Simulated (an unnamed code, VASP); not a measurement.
# Cross-check of AlGaP2 (generalised stacking fault on (111) (glide set) of a GaP-AlP solid solution) between VASP and the unnamed code

Aim: how closely do two programs agree when they are given the same cell, functional and k mesh? The cell is taken from a series of runs on this material, whose earlier steps may have relaxed, scaled, displaced or heated it; both programs get it as it stands.

Program: the unnamed code. Level of theory: plane waves, with VASP 6.6.1 beside it; LDA. Results are calculated unless marked as measured.

## Step 1: The structure

The cell holds 72 atoms: 18 Al, 36 P and 18 Ga. Cell: a = 6.683 Å, b = 11.576 Å, c = 19.233 Å, α = 90.0°, β = 83.3°, γ = 90.0°. As first built, before any earlier steps moved the atoms or strained the cell (in the runner's words): zinc-blende GaP (a = 5.4569 A), cell with z along [111], 1 x 3 x 2 periods; the third cell vector is tilted by 0.333 of 1/2[11-2] and lengthened by 0.2 A, so the cell holds one fault (glide set); displaced by a Gaussian of 0.01 A; 18 of 36 Ga sites given to Al at random (lattice constant by Vegard's rule between GaP and AlP). The structure's axis is c.

## Step 2: VASP: single point, LDA, pair 1

With cell and atoms fixed, the geometry can't cause a difference; cores, projectors, grids and the points listed under the comparison can.

Lines of VASP's logs that name or quote its potential files are left out.

Input file INCAR:

```
SYSTEM = AlGaP2
PREC = Accurate
ENCUT = 500
EDIFF = 1E-06
NELM = 120
ISMEAR = -1
SIGMA = 0.05
LREAL = Auto
ALGO = Normal
GGA = PW92
NBANDS = 288
LORBIT = 11
LWAVE = .FALSE.
LCHARG = .FALSE.
ISIF = 2
LASPH = .TRUE.
GGA_COMPAT = .FALSE.
EFERMI = MIDGAP
KPAR = 2
```

Input file POSCAR:

```
AlGaP2
1.0
    6.6833100000      0.0000000000      0.0000000000
    0.0000000000     11.5758300000      0.0000000000
    2.2277500000      0.0000000000     19.1032600000
Al P Ga
18 36 18
Direct
    0.4931700000      0.1646900000      0.0197000000
    0.2724400000      0.0002600000      0.1853300000
    0.4925200000      0.5002500000      0.0199300000
    0.9942800000      0.3329200000      0.0212000000
    0.5498500000      0.3335400000      0.3498300000
    0.6083300000      0.1657700000      0.6797200000
    0.1071000000      0.9997900000      0.6800100000
    0.7727200000      0.8340000000      0.1855300000
    0.2691300000      0.6665600000      0.1848700000
    0.5540100000      0.6667700000      0.3508800000
    0.3268700000      0.4999700000      0.5159500000
    0.6059200000      0.4990800000      0.6809400000
    0.8282600000      0.3339400000      0.5150200000
    0.1070800000      0.3350300000      0.6796800000
    0.8834000000      0.1675100000      0.8453900000
    0.0467000000      0.8313900000      0.3507900000
    0.3260000000      0.8320700000      0.5154900000
    0.8881200000      0.8348600000      0.8441300000
    0.4553200000      0.1667900000      0.1437800000
    0.7328700000      0.1684100000      0.3094700000
    0.9476800000      0.9999400000      0.1452900000
    0.2294900000      0.9999200000      0.3089700000
    0.5083400000      0.9981900000      0.4750800000
    0.4517900000      0.5001900000      0.1441200000
    0.7305700000      0.4990700000      0.3082100000
    0.9505700000      0.3325000000      0.1441900000
    0.2307500000      0.3330400000      0.3097400000
    0.5116900000      0.3338300000      0.4733500000
    0.0089800000      0.1658900000      0.4731600000
    0.2860100000      0.1671300000      0.6388100000
    0.5634300000      0.1681200000      0.8043200000
    0.7859000000      0.0003800000      0.6379500000
    0.0655400000      0.9996400000      0.8030900000
    0.3441200000      0.9991300000      0.9693000000
    0.4517100000      0.8322700000      0.1445200000
    0.7293600000      0.8336600000      0.3098000000
    0.9523100000      0.6676900000      0.1443800000
    0.2310300000      0.6655200000      0.3099600000
    0.5089200000      0.6669500000      0.4743400000
    0.0087100000      0.4998800000      0.4754500000
    0.2869700000      0.5002400000      0.6390900000
    0.5645100000      0.5003300000      0.8038400000
    0.7876300000      0.3328000000      0.6399800000
    0.0664500000      0.3329500000      0.8058100000
    0.3467100000      0.3320100000      0.9689400000
    0.8430100000      0.1675100000      0.9684800000
    0.0084700000      0.8343300000      0.4735900000
    0.2853200000      0.8338100000      0.6392800000
    0.5634100000      0.8353400000      0.8037500000
    0.7877500000      0.6663100000      0.6391000000
    0.0634100000      0.6661800000      0.8038000000
    0.3447600000      0.6669300000      0.9682500000
    0.8422300000      0.4992200000      0.9710400000
    0.8431100000      0.8330100000      0.9696400000
    0.7700700000      0.1670700000      0.1856700000
    0.9942300000      0.0008600000      0.0202000000
    0.5481100000      0.0005700000      0.3510900000
    0.7696800000      0.4992900000      0.1855400000
    0.2712300000      0.3334600000      0.1851100000
    0.0508700000      0.1651800000      0.3497200000
    0.3260400000      0.1669800000      0.5150500000
    0.8281900000      0.9989800000      0.5155100000
    0.3861100000      0.0002900000      0.8455600000
    0.4929000000      0.8322700000      0.0207500000
    0.9930200000      0.6670800000      0.0211000000
    0.0517500000      0.4993000000      0.3495300000
    0.3838000000      0.3315000000      0.8458100000
    0.6045200000      0.8326200000      0.6808400000
    0.8253000000      0.6674100000      0.5157900000
    0.1085700000      0.6659700000      0.6786500000
    0.3857800000      0.6663400000      0.8450400000
    0.8859800000      0.5002500000      0.8460600000
```

Input file KPOINTS:

```
Automatic mesh
0
Gamma
2 1 1
0 0 0
```

Potentials, in the order of the species: Al, P and Ga_d (LDA family, release 64).

Run with:

```sh
$ mpirun -np 8 vasp_std
```

Numbers of over 12 decimals in the logs are rounded to 6 here.

Output:

```text
[banner, memory and clock lines left out]
running    8 mpi-ranks, on    1 nodes
[...]
|                                                                             |
|           W    W    AA    RRRRR   N    N  II  N    N   GGGG   !!!           |
|           W    W   A  A   R    R  NN   N  II  NN   N  G    G  !!!           |
|           W    W  A    A  R    R  N N  N  II  N N  N  G       !!!           |
|           W WW W  AAAAAA  RRRRR   N  N N  II  N  N N  G  GGG   !            |
|           WW  WW  A    A  R   R   N   NN  II  N   NN  G    G                |
|           W    W  A    A  R    R  N    N  II  N    N   GGGG   !!!           |
|                                                                             |
|     For optimal performance we recommend to set                             |
|       NCORE = 2 up to number-of-cores-per-socket                            |
|     NCORE specifies how many cores store one orbital (NPAR=cpu/NCORE).      |
|     This setting can greatly improve the performance of VASP for DFT.       |
[...]
|                                                                             |
|     You enforced a specific xc type in the INCAR file but a different       |
|     [... a line on the potential file left out ...]
|     I HOPE YOU KNOW WHAT YOU ARE DOING!                                     |
|                                                                             |

 LDA part: xc-table for (Slater(with rela. corr.)+PW92), standard interpolation
 POSCAR, INCAR and KPOINTS ok, starting setup
[...]
entering main loop
       N       E                     dE             d eps       ncg     rms          rms(c)
DAV:   1     0.500655069493E+04    0.50066E+04   -0.16895E+05  1152   0.187E+03
DAV:   2     0.762122563218E+03   -0.42444E+04   -0.41155E+04  1232   0.520E+02
DAV:   3    -0.272501386095E+03   -0.10346E+04   -0.94986E+03  1472   0.196E+02
DAV:   4    -0.396188816077E+03   -0.12369E+03   -0.12148E+03  1520   0.626E+01
[...]
DAV:  16    -0.388909444988E+03   -0.93532E-06   -0.22264E-05  1312   0.352E-02    0.564E-03
DAV:  17    -0.388909446266E+03   -0.12790E-05   -0.16529E-05  1072   0.187E-02    0.310E-03
DAV:  18    -0.388909446392E+03   -0.12526E-06   -0.19581E-06   880   0.676E-03
   1 F= -.38890945E+03 E0= -.38890944E+03  d E =-.656811E-05
```

From OUTCAR (step 2):

```text
 POSITION                                       TOTAL-FORCE (eV/Angst)
 -----------------------------------------------------------------------------------
      3.33989      1.90642      0.37633         0.108758      0.114953     -1.110650
      2.23367      0.00301      3.54041        -0.093422      0.011848     -0.072922
      3.33606      5.79081      0.38073         0.009438     -0.044726     -1.129013
      6.69231      3.85383      0.40499         0.027890     -0.018642     -1.379763
      4.45415      3.86100      6.68289         0.048620      0.007915      0.081556
      5.57990      1.91893     12.98487        -0.202571      0.089135      0.144285
      2.23067     11.57340     12.99041        -0.144364      0.102759     -0.041089
      5.57764      9.65424      3.54423        -0.187219     -0.113828      0.076442
      2.21052      7.71599      3.53162         0.165001     -0.059907      0.221996
      4.48429      7.71842      6.70295        -0.187494     -0.117146     -0.049846
      3.33398      5.78757      9.85633         0.182888     -0.015852     -0.114173
      5.56652      5.77727     13.00817         0.071566      0.093012     -0.058635
      6.68285      3.86563      9.83856         0.088367     -0.180555      0.162017
      2.22981      3.87825     12.98410         0.030507     -0.187021      0.406642
[...]
-----------------------------------------------------------------------------------
    total drift:                                0.072435      0.016796      0.048781

  FREE ENERGIE OF THE ION-ELECTRON SYSTEM (eV)
  ---------------------------------------------------
  free  energy   TOTEN  =      -388.9094463917 eV

  energy  without entropy=     -388.9094398236  energy(sigma->0) =     -388.90944311
```

The run ends at a pressure of -2.67 GPa, with forces up to 1.4 eV/Å.

(Part 1 of 3 ends here.)

[Lines on the potential files, build, host, timing and source positions are cut from VASP's logs without a mark.]

[Logs are printed without paths, hosts, clocks, repeated set-up lines and the standing remarks that a program may print on its own settings, such as how far it seeks lower states.]

[Hosts, paths, dates, database ids (printed as entryN), source tags and the programs' standing remarks are cut or masked in the printed files.]

[VASP runs that did not converge can be left out without a line of their own.]
